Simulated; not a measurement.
Level of theory: DFT PBE, scalar-relativistic, plane waves, PAW. All cells share a 420 eV cutoff and Γ-centred k meshes spaced at most about 0.3 Å⁻¹ (about 0.25 or finer for metals, 2π included). No spin polarisation in the final relaxations.

All energies are static (0 K, no zero-point motion).

Compare these two cells of Ti₄N₃O, each relaxed at this level.

A.

```xyz
8
Lattice="4.2545 0.0000 0.0000 0.0000 4.2545 0.0000 0.0000 0.0000 4.2545" Properties=species:S:1:pos:R:3 pbc="T T T"
Ti    0.0000    0.0000    0.0000
Ti    2.1272    0.0000    2.1272
Ti    0.0000    2.1272    2.1272
Ti    2.1272    2.1272    0.0000
N     0.0000    2.1272    0.0000
N     2.1272    0.0000    0.0000
N     0.0000    0.0000    2.1272
O     2.1272    2.1272    2.1272
```

B.

```xyz
8
Lattice="3.0112 0.0000 0.0000 0.0000 3.0112 0.0000 0.0000 0.0000 8.5199" Properties=species:S:1:pos:R:3 pbc="T T T"
Ti    0.0000    0.0000    0.0000
Ti    1.5056    1.5056    2.2147
Ti    0.0000    0.0000    4.2599
Ti    1.5056    1.5056    6.3052
N     0.0000    0.0000    2.1159
N     1.5056    1.5056    4.2599
N     0.0000    0.0000    6.4040
O     1.5056    1.5056    0.0000
```

Task: Which placement of the atoms is lower in energy, and by how much?

Result: They are level within the accuracy (6 meV/atom apart, with B the lower in these runs). The two share one framework of sites and differ in which element sits where. A has N and O ordered on rock salt sites, space group Pm-3m (No. 221), 9.6 Å³/atom and no gap on its mesh; B has N and O ordered on rock salt sites, space group P4/mmm (No. 123), 9.7 Å³/atom and no gap. Counting N or O atoms around Ti (for each partner element, those within 1.25 times its shortest distance or 1.15 times the sum of covalent radii, where it is the nearest in units of that sum or under 1.3), A and B both have Ti 6. Both come from invented guesses.

For metals, differences of a few meV/atom aren't resolved. With atoms moved at random, P4/mmm came back. Other cells relaxed within their symmetry can be saddle points.

Run times: of two of the runs behind this (PBE cell relaxation; inputs of 8 atoms), the shorter took 71 s of wall time and the longer 3 min, on one thread of Intel Xeon at 2.7 GHz. Launch command: `dft run input.yaml --threads 1 --pin off --max-ram 2560MiB --backend cpu --events-out ev --progress --plain --runs-dir out`. The hosts were shared, so the times are rough. The program was a development build.
